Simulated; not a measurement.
Computed with an electronic-structure code, DFT PBE, scalar-relativistic, plane waves, PAW. Cutoff 420 eV, Γ-centred meshes of about 0.25 Å⁻¹ or finer for metals and 0.3 Å⁻¹ for insulators (2π included), Gaussian smearing. Collinear spin where magnetic atoms keep a moment.

Relaxed structures of V₂SbAs₃, with energies over the first row. Coordination counts As or Sb atoms around V (for each partner element, those within 1.25 times its shortest distance or 1.15 times the sum of covalent radii, where it is the nearest in units of that sum or under 1.3; a plus sign parts groups by distance over the sum of covalent radii).

| # | form | sites | V (Å³/atom) | coordination | ΔE (meV/atom) | moments |
| --- | --- | --- | --- | --- | --- | --- |
| 1 | P4mm | V 1a, 1b; Sb 1b; As 1a, 1a, 1b | 18.0 | V 9 | 0 | opposed, unequal moments up to 0.5 μB |
| 2 | R-3m | V 6c; Sb 3a; As 6c, 3b | 18.8 | V 5+3 | 115 | no moments |

A further structure, relaxed alike (ferromagnetic moments up to 0.8 μB):

```
V Sb As
1.0
     3.72969    0.00000    0.00000
     0.00000    3.72969    0.00000
     0.00000    0.00000    7.52327
V Sb As
2 1 3
Direct
  0.50000 0.50000 0.24541
  0.00000 0.00000 0.75551
  0.50000 0.50000 0.61146
  0.50000 0.00000 0.00413
  0.00000 0.50000 0.00413
  0.00000 0.00000 0.37937
```

Question: Where does it fall in the ranking, and at what energy?

Answer: It falls between rows 1 and 2, 42 meV/atom above row 1, with space group P4mm (No. 99) and 17.4 Å³/atom. Counting As or Sb atoms around V, this cell and row 1 both have V 9. V on its first site is surrounded by 4 As at 2.60 Å, 1 Sb at 2.75 Å and 4 As at 2.82 Å; around V on its second site lie 4 As at 2.64 Å, 1 As at 2.83 Å and 4 Sb at 2.85 Å; Sb is surrounded by 5 V at 2.75–2.85 Å and 4 As at 3.16 Å; As on a site of symmetry 2mm is surrounded by 4 V at 2.60–2.64 Å and 4 As at 2.64 Å; 1 more site not described.

No dispersion correction is applied, so the spacing and binding between layers, chains or molecules are poorly described (P4mm at 18.0 Å³/atom), and this can change margins and order among such cells. Spin–orbit coupling, which can matter for Sb, is left out. The magnetic state reached may not be the lowest. Trial moments fell under 0.15 μB along the way in R-3m; another start might hold them. Cells relaxed within their symmetry can be saddle points. Some candidate types were left out of the draw beforehand, so a known form may be missing.

Timing: 4 of the runs behind this (PBE cell relaxation; inputs of 6 atoms) needed 10 to 15 min of wall time each, on one thread of Intel Xeon at 2.5 GHz (Skylake/Cascade Lake). Launch command: `dft run input.yaml --threads 1 --pin off --max-ram 2560MiB --backend cpu --events-out ev --progress --plain --runs-dir out`. The hosts were shared with other jobs. The program was a development build.
